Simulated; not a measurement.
An input:

```yaml
crystal:
  lattice:
    - [-1.1646087104, 1.1646087104, 1.1646087104]
    - [1.1646087104, -1.1646087104, 1.1646087104]
    - [1.1646087104, 1.1646087104, -1.1646087104]
  atoms:
    - { symbol: C, position: [0.0, 0.0, 0.0] }
hamiltonian:
  xc: lda
  pseudopotentials:
    kind: paw_fr
    paw:
      C: "pseudopotentials/C.paw"
basis:
  ecutwfc: 420
  fft_grid_basis: typed
kpoints:
  mp_grid: { grid: [19, 19, 19], shift: [0, 0, 0] }
magnetization:
  noncollinear: true
  spin_orbit: true
scf:
  occupations: { method: fermi_dirac, width: 0.1 }
output:
  write_density: true
  write_potential: true
  elf: true
  volumetric_format: npy
```

Output

```
Warning: the record states the generating functional pbe (its physics header spells it `PBE`), which answers neither for hamiltonian.xc's functional nor for the lda family's — results may be inconsistent (PPs are generated against a specific XC)
Engine: dft, aarch64-unknown-linux-gnu
Pseudopotentials: kind: paw_fr
Pseudopotential: C, paw_fr, valence charge 4, recommended cutoff 420 eV (normal) 
Functional definition: SPW92
  exchange = slater_x
  correlation = pw_c
non-collinear run that drives no moment, with spin-orbit: no starting moment large enough to seed its density (crystal.atoms[].spin), no starting occupations that ask for one, no magnetisation constraint and no magnetic field, so the semilocal B_xc is pinned to zero
Crystal: 1 atoms, lattice volume = 6.318 Å³
Basis set: ecut = 420 eV, 135 PW (Γ)
Bands: 12, of which v1, the nominal top of the filled ones, is band 4 counted from 1 (3 counted from 0)
Symmetry: 48 space group operations + 48 with time reversal
Magnetic group: BNS 229.141 (UNI 1643), of the structure as read, at distance tolerance 1.8e-5 Å
k-points: 220 of 6859
Projection manifold: j_resolved (fully-relativistic pseudo-atomic orbitals)
Non-local potential: C, projectors of the file, l = 0: 2, l = 1: 4, l = 2: 2
PAW form: soft (Blöchl's): semilocal exchange-correlation on the pseudo side does not see the compensation charge
PAW frozen core: C, regenerated for the run's functional, and the local potential with it (the file was generated under x = pbe(κ = 0.804, μ = 0.2195149727645171), c = pbe(β = 0.06672455060314922))
PAW one-centre angular grid: C, 110 points (default); XC on 64 Gauss nodes
Initial density: superposition of atomic densities (chi_scale 0.1, normalization cell)
Initial wavefunctions: pseudopotential atomic-orbital guess
Functional: x = slater, c = lda
SCF iter   1: F=—  HF=-238.634784 eV  |F-HF|=—  |Δ(HF+E_count)|=         —  Δρ=1.93e-2  dr2=6.85e-3  dr2_m=0.00e0 (ungated)  ethr=3.10e-3  |M|=0.00e0 ∫|m|=0.00e0 μB  |m|>n=0.0e0 m-floor=0.0e0 τ_xc=0.0e0  β_m=0.30  ⟨swp⟩=4.8  Hψ=7275  notcnv=0  defer=22
SCF iter   2: F=—  HF=-238.638300 eV  |F-HF|=—  |Δ(HF+E_count)|=   3.52e-3  Δρ=1.35e-2  dr2=3.34e-3  dr2_m=0.00e0 (ungated)  ethr=1.71e-4  |M|=0.00e0 ∫|m|=0.00e0 μB  |m|>n=0.0e0 m-floor=0.0e0 τ_xc=0.0e0  β_m=0.65  ⟨swp⟩=1.0  Hψ=2202  notcnv=0  defer=136
SCF iter   3: F=—  HF=-238.642059 eV  |F-HF|=—  |Δ(HF+E_count)|=   3.76e-3  Δρ=4.08e-4  dr2=5.52e-6  dr2_m=0.00e0 (ungated)  ethr=8.36e-5  |M|=0.00e0 ∫|m|=0.00e0 μB  |m|>n=0.0e0 m-floor=0.0e0 τ_xc=0.0e0  β_m=0.78  ⟨swp⟩=2.1  Hψ=1429  notcnv=0  defer=136
SCF iter   4: F=—  HF=-238.642057 eV  |F-HF|=—  |Δ(HF+E_count)|=   2.38e-6  Δρ=4.19e-5  dr2=5.33e-8  dr2_m=0.00e0 (ungated)  ethr=2.50e-9  |M|=0.00e0 ∫|m|=0.00e0 μB  |m|>n=0.0e0 m-floor=0.0e0 τ_xc=0.0e0  β_m=0.73  ⟨swp⟩=3.7  Hψ=5616  notcnv=0
SCF iter   5: F=-238.642057 eV  HF=-238.642057 eV  |F-HF|=3.80e-10  |Δ(HF+E_count)|=   1.57e-8  Δρ=7.12e-6  dr2=1.06e-9  dr2_m=0.00e0 (ungated)  ethr=1.33e-9  |M|=0.00e0 ∫|m|=0.00e0 μB  |m|>n=0.0e0 m-floor=0.0e0 τ_xc=0.0e0  ⟨swp⟩=1.0  Hψ=3234  notcnv=0
SCF 1 converged in 5 iterations: F = -238.642057 eV  dr2 = 1.06e-9
SCF converged after 5 iterations
Magnetization: |M| = 0.0000 μB,  M = (+0.0000, +0.0000, +0.0000) μB
Absolute magnetization: 0.0000 μB (∫|m|)
  site 0: m = (+0.0000, +0.0000, +0.0000) μB, |m| = 0.0000 μB  (R = 0.83 Å)
Free energy (F): -238.642057 eV
Harris-Foulkes:  -238.642057 eV  (|F-HF|=3.80e-10)
Internal energy: -238.630771 eV  (E = F + TS)
E sigma→0 (E₀):  -238.636414 eV
Entropy (-TS):   -0.011286 eV (-11.286 meV/atom)
Fermi energy:    12.320086 eV
--- Per-component energies (eV) ---
  E_band       = 19.192365
  E_kinetic    = 81.043388
  E_local      = -36.736810  (includes V_loc(G=0)·N_el)
  E_nonlocal   = 29.019057
  E_hartree    = 4.446648
  E_xc         = -46.700664
  E_vxc        = -57.967411  (∫ρ·V_xc dr)
  E_paw        = -89.778023  (= ΣΔE_a)
  E_vpaw       = -5.059209  (= ΣTr[D̂ρ^β])
  E_aug_tail   = 0.000003  (compensation charges beyond the density's cutoff)
  E_ewald      = -179.987222
  E_core_change = 0.062851  (= ΣΔE_core)
  E_smearing   = -0.011286  (= −TS)
  E_closure    = 0.000000  (closes the sum)
  Σ components = -238.642057   (vs F -238.642057, Δ=0.00e0)
--- Band table (eV; the first three rows and the last of 220) ---
  k-point 0: bands = ["-7.9358", "-7.9358", "21.7551", "21.7551", "21.7761", "21.7761", "21.7761", "21.7761", "46.4876", "46.4876", "46.4876", "46.4876"]
  k-point 1: bands = ["-7.8076", "-7.8076", "21.4606", "21.4606", "21.5852", "21.5852", "21.7318", "21.7318", "45.4661", "45.4661", "45.5194", "45.5194"]
  k-point 2: bands = ["-7.4235", "-7.4235", "20.5423", "20.5423", "21.0790", "21.0790", "21.6209", "21.6209", "42.8351", "42.8351", "43.6663", "43.6663"]
  k-point 219: bands = ["10.0590", "10.0590", "10.6421", "10.6421", "10.6496", "10.6496", "14.0637", "14.0637", "24.3980", "24.3980", "24.7494", "24.7494"]
```

Run time: the run behind this took 1.9 s on 2 threads of Arm Neoverse V2. The host was shared, and the program was a development build.
